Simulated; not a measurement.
Structure relaxation of CaH3Pd

The calculation used an electronic-structure code, DFT PBE, scalar-relativistic, plane waves, PAW. Cutoff 420 eV, Γ-centred k mesh, Gaussian smearing, no spin polarisation in the final step.

CaH3Pd was placed on the hexagonal perovskite (2H) structure type (P6_3/mmc, No. 194), with Ca in place of Ba, Pd in place of Ni, H in place of O, at a guessed volume.

```yaml
crystal:
  lattice:
    - [5.17914, 0.00000, 0.00000]
    - [-2.58957, 4.48527, 0.00000]
    - [0.00000, 0.00000, 4.42481]
  atoms:
    - { symbol: Ca, position: [0.33333, 0.66667, 0.75000] }
    - { symbol: Ca, position: [0.66667, 0.33333, 0.25000] }
    - { symbol: H, position: [0.14600, 0.29200, 0.25000] }
    - { symbol: H, position: [0.85400, 0.14600, 0.75000] }
    - { symbol: H, position: [0.85400, 0.70800, 0.75000] }
    - { symbol: H, position: [0.14600, 0.85400, 0.25000] }
    - { symbol: H, position: [0.70800, 0.85400, 0.25000] }
    - { symbol: H, position: [0.29200, 0.14600, 0.75000] }
    - { symbol: Pd, position: [0.00000, 0.00000, 0.50000] }
    - { symbol: Pd, position: [0.00000, 0.00000, 0.00000] }
```

Cell and atoms relax at zero pressure; the relaxation can't lower the symmetry of the start. After a coarse first stage the cell is made exact in the group found at 0.06 Å.

Energies over the elements count from the elements' standard structures at the same level (H₂ as a molecule), with no empirical corrections.

Question: What does it relax into?

Answer: It keeps P6_3/mmc (No. 194). The result still has the hexagonal perovskite (2H) structure. Conventional cell: a = 5.013 Å, c = 5.267 Å. Ca has 6 H at 2.51 Å; H has 2 Pd at 1.90 Å; Pd has 6 H at 1.90 Å.

```cif
data_structure
_symmetry_space_group_name_H-M 'P6_3/mmc'
_symmetry_Int_Tables_number 194
_cell_length_a 5.0132
_cell_length_b 5.0132
_cell_length_c 5.2665
_cell_angle_alpha 90.000
_cell_angle_beta 90.000
_cell_angle_gamma 120.000
_cell_volume 114.62
loop_
_atom_site_label
_atom_site_type_symbol
_atom_site_symmetry_multiplicity
_atom_site_Wyckoff_symbol
_atom_site_fract_x
_atom_site_fract_y
_atom_site_fract_z
_atom_site_occupancy
Ca1 Ca 2 d 0.33333 0.66667 0.75000 1
H1 H 6 h 0.15735 0.31471 0.25000 1
Pd1 Pd 2 a 0.00000 0.00000 0.50000 1
```

Question: What are its volume, energy, density and gap?

Answer: The volume per atom is 11.46 Å³. The density is 4.33 g/cm³ and the energy over the elements is -0.35 eV/atom. The gap on the 12×12×8 mesh is 0 eV (a metal).

The final run used a 12×12×8 mesh on its 10-atom cell and 0.10 eV smearing. The k mesh leaves about 4 meV/atom of noise in metals. A structure relaxed within its symmetry needn't be a true minimum.

Cost: 3 runs of about 2.6 core-minutes in all, on Arm Neoverse V2 (shared hosts).